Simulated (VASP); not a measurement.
# VN in VASP: relaxation of the atoms with PBE

Aim: the relaxation of the atoms of VN with PBE.

Everything below comes from runs of VASP 6.6.1. Logs are shortened: lines on timing, memory, paths and dates and some standing lists are left out, and cuts for length are marked.

## Step 1: Starting point

The cell holds a slab with vacuum, 8 atoms: a = 2.912 Å, b = 2.912 Å, c = 20.178 Å, α = 90.00°, β = 90.00°, γ = 90.00°.

The cell was built by a generator and needn't be a form met in nature.

## Step 2: Relaxation of the atoms, PBE

INCAR

```
SYSTEM = VN
  PREC = Accurate
  ENCUT = 520
  EDIFF = 1E-6
  ISMEAR = 1
  SIGMA = 0.1
  LREAL = .False.
  LASPH = .True.
  NELM = 120
  ALGO = Fast
  ISIF = 2
  LWAVE = .False.
  LCHARG = .False.
  LDIPOL = .True.
  IDIPOL = 3
  DIPOL = 0.5 0.5 0.500
  GGA = PE
  IBRION = 2
  NSW = 90
  EDIFFG = -0.01
  KPAR = 2
```

KPOINTS

```
Automatic mesh
0
Gamma
  13 13 1
  0 0 0
```

POSCAR

```
VN
1.0
    2.9124880100      0.0000000000      0.0000000000
    0.0000000000      2.9124880100      0.0000000000
    0.0000000000      0.0000000000     20.1783200000
V N
4 4
Direct
    0.0000000000      0.0000000000      0.3469069800
    0.5000000000      0.5000000000      0.4489689900
    0.0000000000      0.0000000000      0.5510310100
    0.5000000000      0.5000000000      0.6530930200
    0.5000000000      0.5000000000      0.3469069800
    0.0000000000      0.0000000000      0.4489689900
    0.5000000000      0.5000000000      0.5510310100
    0.0000000000      0.0000000000      0.6530930200
```

Potentials or basis: VASP PAW PBE potentials, release 64 (V_sv, N).

The run is started by

```console
cat potpaw_PBE.64/V_sv/POTCAR potpaw_PBE.64/N/POTCAR > POTCAR
mpirun -np 2 vasp_std > vasp.out
```

OUTCAR:

```text
SYSTEM = VN
   PREC = Accurate
   ENCUT = 520
   EDIFF = 1E-6
   ISMEAR = 1
   LREAL = .False.
   LASPH = .True.
   NELM = 120
   ISIF = 2
   GGA = PE
   IBRION = 2
   NSW = 90
   EDIFFG = -0.01

 ion  position               nearest neighbor table
   1  0.000  0.000  0.347-   6 2.06   5 2.06   5 2.06   5 2.06   5 2.06   2 2.91   2 2.91   2 2.91
                             2 2.91
   2  0.500  0.500  0.449-   5 2.06   6 2.06   6 2.06   6 2.06   6 2.06   7 2.06   1 2.91   1 2.91
                             1 2.91   1 2.91   3 2.91   3 2.91   3 2.91   3 2.91
   3  0.000  0.000  0.551-   8 2.06   7 2.06   7 2.06   7 2.06   7 2.06   6 2.06   4 2.91   4 2.91
                             4 2.91   4 2.91   2 2.91   2 2.91   2 2.91   2 2.91
   4  0.500  0.500  0.653-   7 2.06   8 2.06   8 2.06   8 2.06   8 2.06   3 2.91   3 2.91   3 2.91
                             3 2.91
   5  0.500  0.500  0.347-   2 2.06   1 2.06   1 2.06   1 2.06   1 2.06
   6  0.000  0.000  0.449-   1 2.06   2 2.06   2 2.06   2 2.06   2 2.06   3 2.06
   7  0.500  0.500  0.551-   4 2.06   3 2.06   3 2.06   3 2.06   3 2.06   2 2.06
   8  0.000  0.000  0.653-   3 2.06   4 2.06   4 2.06   4 2.06   4 2.06

  LATTYP: Found a simple tetragonal cell.
 ALAT       =     2.9124880100
 C/A-ratio  =     6.9282070624

  Lattice vectors:

 A1 = (   2.9124880100,   0.0000000000,   0.0000000000)
 A2 = (   0.0000000000,   2.9124880100,   0.0000000000)
 A3 = (   0.0000000000,   0.0000000000,  20.1783200000)

Analysis of symmetry for initial positions (statically):
=====================================================================
 Subroutine PRICEL returns:
 Original cell was already a primitive cell.

 Routine SETGRP: Setting up the symmetry group for a
 simple tetragonal supercell.

 Subroutine GETGRP returns: Found 16 space group operations
 (whereof  8 operations were pure point group operations)
 out of a pool of 16 trial point group operations.

The static configuration has the point symmetry C_4v.
 The point group associated with its full space group is D_4h.

Analysis of symmetry for dynamics (positions and initial velocities):
=====================================================================
 Subroutine PRICEL returns:
 Original cell was already a primitive cell.

 Routine SETGRP: Setting up the symmetry group for a
 simple tetragonal supercell.

 Subroutine GETGRP returns: Found 16 space group operations
 (whereof  8 operations were pure point group operations)
 out of a pool of 16 trial point group operations.

The dynamic configuration has the point symmetry C_4v.
 The point group associated with its full space group is D_4h.

 Subroutine INISYM returns: Found 16 space group operations
 (whereof  8 operations are pure point group operations),
 and found     1 'primitive' translations

----------------------------------------------------------------------------------------

                                     Primitive cell

  volume of cell :     171.1643

  direct lattice vectors                    reciprocal lattice vectors
     2.912488010  0.000000000  0.000000000     0.343349053  0.000000000  0.000000000
     0.000000000  2.912488010  0.000000000     0.000000000  0.343349053  0.000000000
     0.000000000  0.000000000 20.178320000     0.000000000  0.000000000  0.049558140

  length of vectors
     2.912488010  2.912488010 20.178320000     0.343349053  0.343349053  0.049558140

  position of ions in fractional coordinates (direct lattice)
     0.000000000  0.000000000  0.346906980
     0.500000000  0.500000000  0.448968990
     0.000000000  0.000000000  0.551031010
     0.500000000  0.500000000  0.653093020
     0.500000000  0.500000000  0.346906980
     0.000000000  0.000000000  0.448968990
     0.500000000  0.500000000  0.551031010
     0.000000000  0.000000000  0.653093020

  ion indices of the primitive-cell ions
   primitive index   ion index
                 1           1
                 2           2
                 3           3
                 4           4
                 5           5
                 6           6
                 7           7
                 8           8

----------------------------------------------------------------------------------------

 KPOINTS: Automatic mesh

Automatic generation of k-mesh.
 Grid dimensions read from file:
 generate k-points for:   13   13    1

 Generating k-lattice:

  Cartesian coordinates                     Fractional coordinates (reciprocal lattice)
     0.026411466  0.000000000  0.000000000     0.076923077  0.000000000  0.000000000
     0.000000000  0.026411466  0.000000000     0.000000000  0.076923077  0.000000000
     0.000000000  0.000000000  0.049558140     0.000000000  0.000000000  1.000000000

  Length of vectors
     0.026411466  0.026411466  0.049558140

  Shift w.r.t. Gamma in fractional coordinates (k-lattice)
     0.000000000  0.000000000  0.000000000

 Subroutine IBZKPT returns following result:
 ===========================================

 Found     28 irreducible k-points:

 Following reciprocal coordinates:
            Coordinates               Weight
  0.000000  0.000000  0.000000      1.000000
  0.076923  0.000000  0.000000      4.000000
  0.153846  0.000000  0.000000      4.000000
  0.230769  0.000000  0.000000      4.000000
  0.307692  0.000000  0.000000      4.000000
  0.384615  0.000000  0.000000      4.000000
[... 16 lines left out ...]
  0.307692  0.307692  0.000000      4.000000
  0.384615  0.307692  0.000000      8.000000
 [... further k-points ...]
   k-points           NKPTS =     28   k-points in BZ     NKDIM =     28   number of bands    NBANDS=     43
   number of dos      NEDOS =    301   number of ions     NIONS =      8
   total plane-waves  NPLWV =  86400
   dimension x,y,z NGX =    24 NGY =   24 NGZ =  150
   dimension x,y,z NGXF=    48 NGYF=   48 NGZF=  300
   ions per type =               4   4
   NGX,Y,Z   is equivalent  to a cutoff of  13.70, 13.70, 12.36 a.u.
   NGXF,Y,Z  is equivalent  to a cutoff of  27.40, 27.40, 24.72 a.u.
 SYSTEM =  VN
   PREC   = accura    normal or accurate (medium, high low for compatibility)
   ISTART =      0    job   : 0-new  1-cont  2-samecut
   ICHARG =      2    charge: 1-file 2-atom 10-const
   ISPIN  =      1    spin polarized calculation?
   LNONCOLLINEAR =      F non collinear calculations
   LSORBIT =      F    spin-orbit coupling
   LASPH  =      T    aspherical Exc in radial PAW
   ENCUT  =  520.0 eV  38.22 Ry    6.18 a.u.   5.42  5.42 37.52*2*pi/ulx,y,z
   NELM   =    120;   NELMIN=  2; NELMDL= -5     # of ELM steps
   EDIFF  = 0.1E-05   stopping-criterion for ELM
   LREAL  =      F    real-space projection
   EDIFFG = -.1E-01   stopping-criterion for IOM
   NSW    =     90    number of steps for IOM
   IBRION =      2    ionic relax: 0-MD 1-quasi-New 2-CG
   NFREE  =      1    steps in history (QN), initial steepest desc. (CG)
   ISIF   =      2    stress and relaxation
   ISYM   =      2    0-nonsym 1-usesym 2-fastsym
   POTIM  = 0.5000    time-step for ionic-motion
   TEBEG  =    0.0;   TEEND  =   0.0 temperature during run
   PSTRESS=    0.0 pullay stress
   NELECT =      72.0000    total number of electrons
   NUPDOWN=      -1.0000    fix difference up-down
   EMIN   =  10.00;   EMAX   =-10.00  energy-range for DOS
   EFERMI =   0.00;   METHOD = LEGACY
   ISMEAR =     1;   SIGMA  =   0.10  broadening in eV -4-tet -1-fermi 0-gaus
   EFERMI_NEDOS =   21; number of points for ismear=-14 and -15
   IALGO  =     68    algorithm
   IMIX   =      4    mixing-type and parameters
     AMIX     =   0.40;   BMIX     =  1.00
     AMIX_MAG =   1.60;   BMIX_MAG =  1.00
  volume/ion in A,a.u.               =      21.40       144.38
  Fermi-wavevector in a.u.,A,eV,Ry     =   1.226633  2.318000 20.471706  1.504628
  Thomas-Fermi vector in A             =   2.361626
   LORBIT       =      0    0 simple, 1 ext, 2 COOP (PROOUT), +10 PAW based schemes
   GGA     = PE    functional components
   LHFCALC =     F    Hartree Fock is set to
   AEXX    =    0.0000 exact exchange contribution
   IVDW    =     0    specifies the selected vdW correction
   LEPSILON=     F    determine dielectric tensor
   LRPA    =     F    only Hartree local field effects (RPA)
 conjugate gradient relaxation of ions
 non-spin polarized calculation
 RMM-DIIS sequential band-by-band and
 Methfessel and Paxton  Order N= 1 SIGMA  =   0.10
  energy-cutoff  :      520.00
  volume of cell :      171.16
 maximum number of plane-waves:      4651
 NGX is ok and might be reduce to    24
   NGX = 11   NGY = 11   NGZ = 75

--------------------------------------- Ionic step        1  -------------------------------------------

 number of electron      72.0000007 magnetization

 Free energy of the ion-electron system (eV)
  ---------------------------------------------------
  ext. energy  EPLUGINS =         0.00000000
  ---------------------------------------------------
  free energy    TOTEN  =       -75.85007011 eV

  energy without entropy =      -75.84270038  energy(sigma->0) =      -75.84761354

------------------------ aborting loop because EDIFF is reached ----------------------------------------

  FORCE on cell =-STRESS in cart. coord.  units (eV):
  Direction    XX          YY          ZZ          XY          YZ          ZX
  --------------------------------------------------------------------------------------
  -------------------------------------------------------------------------------------
  Total       -6.0463451     -6.0463451     -3.4616893      0.0000000      0.0000000      0.0000000
  in kB      -56.5965834    -56.5965834    -32.4030109      0.0000000      0.0000000      0.0000000
  external PRESSURE =     -48.5320592 kB  Pullay stress =       0.0000000 kB
[... 107 lines left out ...]
  FREE ENERGIE OF THE ION-ELECTRON SYSTEM (eV)
  ---------------------------------------------------
  free  energy   TOTEN  =       -76.4052259201 eV

  energy  without entropy=      -76.4026401992  energy(sigma->0) =      -76.40436401

[... ionic steps 4 to 9 ...]

--------------------------------------- Ionic step       10  -------------------------------------------

 number of electron      72.0000010 magnetization

------------------------ aborting loop because EDIFF is reached ----------------------------------------

  FORCE on cell =-STRESS in cart. coord.  units (eV):
  Direction    XX          YY          ZZ          XY          YZ          ZX
  --------------------------------------------------------------------------------------
  -------------------------------------------------------------------------------------
  Total       -7.5459896     -7.5459896      0.7036339      0.0000000      0.0000000     -0.0000000
  in kB      -70.6339485    -70.6339485      6.5863383      0.0000000      0.0000000     -0.0000000
  external PRESSURE =     -44.8938529 kB  Pullay stress =       0.0000000 kB
[... 65 lines left out ...]
  FREE ENERGIE OF THE ION-ELECTRON SYSTEM (eV)
  ---------------------------------------------------
  free  energy   TOTEN  =       -76.5087760868 eV

  energy  without entropy=      -76.5128859218  energy(sigma->0) =      -76.51014603

 dipolmoment           0.000000      0.000000     -0.000000 electrons x Angstroem

--------------------------------------- Ionic step       12  -------------------------------------------

 number of electron      72.0000006 magnetization

 dipolmoment           0.000000      0.000000      0.000000 electrons x Angstroem

 Free energy of the ion-electron system (eV)
  ---------------------------------------------------
  ext. energy  EPLUGINS =         0.00000000
  ---------------------------------------------------
  free energy    TOTEN  =       -76.50922790 eV

  energy without entropy =      -76.51358823  energy(sigma->0) =      -76.51068134

 E-fermi :   2.5425     XC(G=0):  -6.4580

 val. band max:        2.4874292220   @ k =   0.4615   0.0769   0.0000
 cond. band min:       2.5580786823   @ k =   0.2308   0.0000   0.0000
 fundamental gap:      0.0706494603
 Fermi energy:         2.5424563745

 k-point     1 :       0.0000    0.0000    0.0000
  band No.  band energies     occupation
      1     -62.7212      2.00000
      2     -62.7058      2.00000
      3     -62.6272      2.00000
      4     -62.6145      2.00000
      5     -36.6657      2.00000
      6     -36.6041      2.00000
[... 1093 lines left out ...]
     42       3.8418     -0.00000
     43       3.9467     -0.00000

 [... further k-points ...]

------------------------ aborting loop because EDIFF is reached ----------------------------------------

 vacuum level on the upper side and lower side of the slab       (xc-potential included)        -0.276        -0.276

  FORCE on cell =-STRESS in cart. coord.  units (eV):
  Direction    XX          YY          ZZ          XY          YZ          ZX
  --------------------------------------------------------------------------------------
  -------------------------------------------------------------------------------------
  Total       -7.7635259     -7.7635259     -0.0189341      0.0000000      0.0000000     -0.0000000
  in kB      -72.6701892    -72.6701892     -0.1772318      0.0000000      0.0000000     -0.0000000
  external PRESSURE =     -48.5058700 kB  Pullay stress =       0.0000000 kB

 VOLUME and BASIS-vectors are now :
 -----------------------------------------------------------------------------
  energy-cutoff  :      520.00
  volume of cell :      171.16
      direct lattice vectors                 reciprocal lattice vectors
     2.912488010  0.000000000  0.000000000     0.343349053  0.000000000  0.000000000
     0.000000000  2.912488010  0.000000000     0.000000000  0.343349053  0.000000000
     0.000000000  0.000000000 20.178320000     0.000000000  0.000000000  0.049558140
[... 14 lines left out ...]
  FREE ENERGIE OF THE ION-ELECTRON SYSTEM (eV)
  ---------------------------------------------------
  free  energy   TOTEN  =       -76.5092278996 eV

  energy  without entropy=      -76.5135882266  energy(sigma->0) =      -76.51068134

 reached required accuracy - stopping structural energy minimisation

 vacuum level on the upper side and lower side of the slab         6.118         6.118
```

Wall time 12 min (2 MPI ranks of AMD EPYC 9R45 (Zen 5), shared host); peak memory 0.36 GiB.

What came out:

* Free energy: -76.5092 eV
* Energy gained by relaxing: 82.4 meV/atom
* Ionic steps: 12
* Largest force after relaxing: 0.008 eV/Å
* Band gap on the k mesh: none (metal or under the smearing width)

Forces on the atoms (eV/Å):
```
V    0.000  0.000 -0.005
V    0.000  0.000 -0.008
V    0.000  0.000  0.008
V    0.000  0.000  0.005
N    0.000  0.000  0.000
N    0.000  0.000  0.000
N    0.000  0.000  0.000
N    0.000  0.000  0.000
```

The path:
| step | energy change (eV) | largest force (eV/Å) | pressure (GPa) |
| --- | --- | --- | --- |
| 1 | 0.0000 | 2.4881 | -4.85 |
| 2 | -0.5547 | 0.7574 | -3.58 |
| 3 | -0.5552 | 0.8273 | -3.52 |
| 4 | -0.6274 | 0.4291 | -3.91 |
| 5 | -0.6512 | 0.1973 | -4.30 |
| 6 | -0.6512 | 0.1898 | -4.29 |
| 7 | -0.6556 | 0.1061 | -4.46 |
| 8 | -0.6556 | 0.1113 | -4.47 |
| 9 | -0.6575 | 0.0812 | -4.48 |
| 10 | -0.6576 | 0.0810 | -4.49 |
| 11 | -0.6587 | 0.0416 | -4.66 |
| 12 | -0.6592 | 0.0077 | -4.85 |

Final structure:
```
V N
1.0
     2.91249    0.00000    0.00000
     0.00000    2.91249    0.00000
     0.00000    0.00000   20.17832
V N
4 4
Direct
  0.00000 0.00000 0.35332
  0.50000 0.50000 0.44444
  0.00000 0.00000 0.55556
  0.50000 0.50000 0.64668
  0.50000 0.50000 0.34011
  0.00000 0.00000 0.44923
  0.50000 0.50000 0.55077
  0.00000 0.00000 0.65989
```

Caveat: the run has no spin polarisation.
